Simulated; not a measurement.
This guess for Cd₃Hg₂O₅ is about to be relaxed.

```cif
data_structure
_symmetry_space_group_name_H-M 'P 1'
_symmetry_Int_Tables_number 1
_cell_length_a 3.7470
_cell_length_b 3.7470
_cell_length_c 14.6441
_cell_angle_alpha 97.258
_cell_angle_beta 97.258
_cell_angle_gamma 57.388
_cell_volume 171.38
loop_
_atom_site_label
_atom_site_type_symbol
_atom_site_fract_x
_atom_site_fract_y
_atom_site_fract_z
_atom_site_occupancy
Cd1 Cd 0.60000 0.00000 0.70000 1
Cd2 Cd 0.80000 0.20000 0.50000 1
Cd3 Cd 0.00000 0.40000 0.30000 1
Hg1 Hg 0.20000 0.60000 0.10000 1
Hg2 Hg 0.40000 0.80000 0.90000 1
O1 O 0.03000 0.77000 0.60000 1
O2 O 0.23000 0.97000 0.40000 1
O3 O 0.43000 0.17000 0.20000 1
O4 O 0.63000 0.37000 0.00000 1
O5 O 0.83000 0.57000 0.80000 1
```

Level of theory: DFT PBE, scalar-relativistic, plane waves, PAW. Cutoff 420 eV, Gaussian smearing, Γ-centred meshes. Cell and atoms relax first on a coarse mesh and then on a converged one. In between, the cell is made exact in the group found at 0.06 Å. The steps can't lower the symmetry of their start. No spin polarisation.

A guess keeps its type if space group and coordination stay and the shape of the cell changes little (axis ratios within about 15 %, angles within 6°); the volume may change.

Q: Does it keep its structure type, or change into something else?

A: It doesn't keep its type. The symmetry stays C2 (No. 5). The volume per atom shrinks by 11.3 %, from 17.1 to 15.2 Å³. The shortest distance goes from 2.06 Å (Cd–O and Hg–O) to 2.02 Å (Hg–O). Counting neighbours within 15 % of an atom's shortest distance, the start has Cd 2, Hg 2, O 2 and the end Cd 6, Hg 2, O 2/3/6. In detail, at the end Cd on a site of symmetry 1 is surrounded by 6 O at 2.32–2.42 Å; Hg has 2 O at 2.02–2.03 Å; O on a site of symmetry 1 is surrounded by 6 Cd at 2.40–2.42 Å; 3 more sites not described.

```cif
data_structure
_symmetry_space_group_name_H-M 'P 1'
_symmetry_Int_Tables_number 1
_cell_length_a 3.4619
_cell_length_b 3.4619
_cell_length_c 14.7933
_cell_angle_alpha 97.148
_cell_angle_beta 97.148
_cell_angle_gamma 60.046
_cell_volume 152.02
loop_
_atom_site_label
_atom_site_type_symbol
_atom_site_fract_x
_atom_site_fract_y
_atom_site_fract_z
_atom_site_occupancy
Cd1 Cd 0.53779 0.92491 0.68322 1
Cd2 Cd 0.80516 0.19484 0.50000 1
Cd3 Cd 0.07509 0.46221 0.31678 1
Hg1 Hg 0.00493 0.88595 0.11149 1
Hg2 Hg 0.11405 0.99507 0.88851 1
O1 O 0.17103 0.56354 0.59145 1
O2 O 0.43646 0.82897 0.40855 1
O3 O 0.72824 0.09201 0.23319 1
O4 O 0.36927 0.63073 0.00000 1
O5 O 0.90799 0.27176 0.76681 1
```

The zero of energy is the elements' standard structures at the same level (O₂ as a molecule); no fitted shifts are applied. The references include crystalline Hg.

Q: At what energy does it end?

A: −0.723 eV/atom. A negative formation energy is needed for stability but isn't enough: competing phases decide.

The last run used a 12×12×4 mesh (in the run's order of axes) for its 10-atom cell and Gaussian smearing of 0.01 eV. Spin–orbit coupling, which can matter for Hg, is left out. Symmetry constrained the relaxation, so the result can be a saddle point.

In counts of neighbours, a slash parts the counts of unlike sites.

Wall time of the runs with 10 atoms in the input, where recorded: PBE single point, 20 s; PBE cell relaxation (2 runs), 5.1 to 5.9 min each. They ran on 4 threads of Intel Xeon at 2.5 GHz (Skylake/Cascade Lake). Launch command: `dft run input.yaml --threads 4 --pin off --max-ram 8192MiB --backend cpu --events-out ev --progress --plain --runs-dir out`. This isn't a like-for-like benchmark. The hosts were shared, so the times are rough. The program was a development build.
